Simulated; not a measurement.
**All-electron DFT: PtSe2**

System: PtSe2 placed on the sites of a rock-salt lattice with a pair of atoms on one site (a generated, not necessarily known, phase), then sheared and rattled, expanded.

PBE on LAPW, all electrons: scalar relativity, no spin–orbit coupling, point nuclei. 2×2×2 (half-step shift) k-points (coarse, not zone-converged), Fermi–Dirac occupations at kT = 0.15 eV. For a metal, stress, forces and moments on so few k-points can be far from the converged ones. On this fcc-type cell the shift lowers the mesh's symmetry. No spin polarisation.

```xyz
3
Lattice="-3.5271 -0.0489 3.4892 0.0242 3.5235 3.4646 -3.3745 3.3955 0.1037" Properties=species:S:1:pos:R:3 pbc="T T T"
Pt   -0.2676    2.8018    3.0573
Se   -2.9343    6.0589    5.9267
Se   -4.7052    7.2172    7.5594
```

Question: Give the forces on the atoms and the pressure.

Answer: 
```csv
atom,Fx (eV/Å),Fy (eV/Å),Fz (eV/Å)
Pt1,-0.714,1.254,0.564
Se2,0.048,0.100,-0.201
Se3,0.667,-1.353,-0.363
```

Stress (GPa; xx, yy, zz, yz, xz, xy; compression positive): -11.13, -5.07, -10.64, 1.96, -5.99, -2.93.

```yaml
All-electron_E_−_TS_for_this_scheme: -633311.584 eV
Pressure: -8.94 GPa
Largest_force: 1.552 eV/Å
```
